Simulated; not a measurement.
The elements of this relaxed trial crystal are hidden behind letters.

```
lattice vectors (Å)
   5.0838    0.0000    0.0000
   0.0000    5.0634    0.0000
  -1.8929    0.0000    6.5808
fractional positions
X 0.5000 0.5317 0.5000
Z 0.0000 0.8441 0.0000
Q 0.3868 0.0251 0.2360
Q 0.1003 0.5366 0.7645
Q 0.6132 0.0251 0.7640
Q 0.8997 0.5366 0.2355
```

Theory: DFT PBE, scalar-relativistic, plane waves, PAW. Cutoff 420 eV, Γ-centred 6×6×4 mesh (6-atom cell), Gaussian smearing of 0.02 eV, no spin polarisation.

| Quantity | Value |
| --- | --- |
| Space group | P2 (No. 3) |
| Conventional cell | a = 5.084 Å, b = 5.063 Å, c = 6.848 Å, β = 106.0° |
| Volume per atom | 28.23 Å³ |
| Density | 2.49 g/cm³ |
| Formation energy | −2.144 eV/atom |
| Gap on the 6×6×4 mesh of the 6-atom cell | 4.77 eV |

Energies are uncorrected and count from the elements' standard states at the same level.

Task: X is an s-block element of period 5, Z is an s-block element of period 3 and Q is a p-block element of period 3. Which elements are they?

Result: X = Sr, Z = Mg, Q = Cl, so the formula is SrMgCl4. Density times volume gives a mean mass of 2.49 × 28.23/1.6605 = 42.3 u per atom, and this set has 42.3 u. Among the elements that the hints allow, noble gases aside, only these give it. Sr is surrounded by 8 Cl at 3.04–3.10 Å; around Mg lie 4 Cl at 2.36–2.40 Å; Cl on its first site has 1 Mg at 2.36 Å and 2 Sr at 3.04–3.10 Å; 1 more site not described.

Kohn–Sham gaps at this level usually fall short of measured ones. A later test with randomly moved atoms came back to the same energy, though modes that don't fit the test's cell weren't probed.

Wall time of the runs with 6 atoms in the input, where recorded: PBE single point, 3.5 s; PBE cell relaxation, 13 s. They ran on 4 threads of Intel Xeon Platinum 8488C (Sapphire Rapids). Launch command: `dft run input.yaml --threads 4 --pin off --max-ram 8192MiB --backend cpu --events-out ev --progress --plain --runs-dir out`. Each time covers all that its run computed. The hosts were shared with other jobs. The program was a development build.
